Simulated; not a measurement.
MgSe (rocksalt), relaxed with r2SCAN in a PAW code. It is cubic, Fm-3m (No. 225); conventional cell a = 5.473 Å, 20.49 Å³ an atom. Mg has 6 Se at 2.74 Å; Se has 6 Mg at 2.74 Å.

The axes x, y and z are those of this cell:
```yaml
crystal:
  lattice:
    - [0.00000, 2.73627, 2.73627]
    - [2.73627, 0.00000, 2.73627]
    - [2.73627, 2.73627, 0.00000]
  atoms:
    - { symbol: Mg, position: [0.00000, 0.00000, 0.00000] }
    - { symbol: Se, position: [0.50000, 0.50000, 0.50000] }
```

Unstrained: The PBE gap is indirect, 1.805 eV (Γ to X), below the direct gap of 2.529 eV at Γ. The r2SCAN gap is indirect, 2.477 eV (Γ to X), below the direct gap of 3.438 eV at Γ. HSE06 gives an indirect gap of 2.656 eV, from Γ to X; the least direct gap is 3.525 eV at Γ. Meshes: PBE 8×8×8, r2SCAN 8×8×8, HSE06 6×6×6. Strains are changes of length per length. After each strain the atoms were relaxed again with r2SCAN within the symmetry that the strain leaves, so tilts or polar shifts that break it weren't tested; points keep the names that they have in the unstrained zone. Calculated for a static, non-magnetic cell.

Question: Estimate what isotropic +5.0 % on every length does to the gap.

Answer: PBE: the gap goes from 1.805 to 1.552 eV (-0.253 eV). r2SCAN: the gap goes from 2.477 to 2.211 eV (-0.266 eV). HSE06: the gap goes from 2.656 to 2.362 eV (-0.294 eV). The r2SCAN energy rises by 82.2 meV an atom.

Question: For epitaxial -1.0 % in the xy plane, how far does the free direction move, and what happens to the gap?

Answer: The normal strain at zero normal stress is +0.56 %, 0.56 of the in-plane strain with the sign turned. PBE: the gap goes from 1.805 to 1.757 eV (-0.048 eV); with r2SCAN the top three valence levels at Γ, degenerate before, become 1+2 from the top over 75 meV. r2SCAN: the gap goes from 2.477 to 2.429 eV (-0.048 eV). HSE06: the gap goes from 2.656 to 2.604 eV (-0.052 eV).

Question: Estimate what epitaxial +0.5 % in the xy plane, free normal strain -0.28 % does to the gap.

Answer: PBE: the gap goes from 1.805 to 1.757 eV (-0.048 eV); the X points, equivalent before, split by 35 meV, and the conduction bottom lies at those like (1/2, 1/2, 0); with r2SCAN the top three valence levels at Γ, degenerate before, become 2+1 from the top over 40 meV. r2SCAN: the gap goes from 2.477 to 2.427 eV (-0.050 eV); the X points, equivalent before, split by 38 meV, and the conduction bottom lies at those like (1/2, 1/2, 0). HSE06: the gap goes from 2.656 to 2.602 eV (-0.054 eV); the X points, equivalent before, split by 38 meV, and the conduction bottom lies at those like (1/2, 1/2, 0). The r2SCAN energy rises by 0.5 meV an atom.

Question: Estimate what uniaxial -1.0 % along z, other directions held does to the gap.

Answer: PBE: the gap goes from 1.805 to 1.775 eV (-0.030 eV); the X points, equivalent before, split by 46 meV, and the conduction bottom lies at those like (1/2, 1/2, 0); with r2SCAN the top three valence levels at Γ, degenerate before, become 2+1 from the top over 51 meV. r2SCAN: the gap goes from 2.477 to 2.446 eV (-0.031 eV); the X points, equivalent before, split by 50 meV, and the conduction bottom lies at those like (1/2, 1/2, 0). HSE06: the gap goes from 2.656 to 2.624 eV (-0.032 eV); the X points, equivalent before, split by 50 meV, and the conduction bottom lies at those like (1/2, 1/2, 0). The r2SCAN energy rises by 0.8 meV an atom.

Question: One strain changed the r2SCAN stress by xx -3.93, yy -1.36, zz -1.36 GPa (compression positive) and the gap by -0.226 eV (PBE), -0.233 eV (r2SCAN), -0.253 eV (HSE06). Which kind of strain was it, and roughly how large?

Answer: Uniaxial +4.0 % along x, other directions held. The pattern of the stress gives the kind; the size needs the stiffness, so it is an estimate.

The runs are scalar-relativistic, without spin-orbit coupling.

The meshes of the hybrids are coarse, so their gaps aren't converged to the digits shown.

The splittings at Γ are without spin-orbit coupling, which regroups them where it is of like size or larger.

Wall-clock times with 2 atoms in the input: PBE single point (6 runs), 1.9 to 3.2 s each; r2SCAN single point (6 runs), 3.8 to 6.5 s each; HSE06 single point (6 runs), 80 s to 1.8 min each. They ran on 2 threads of Arm Neoverse N1. Launch command: `dft run input.yaml --threads 2 --pin off --max-ram 2211MiB --backend cpu --events-out ev --progress --plain --runs-dir out`. This isn't a like-for-like benchmark. The hosts were shared, and the program was a development build.
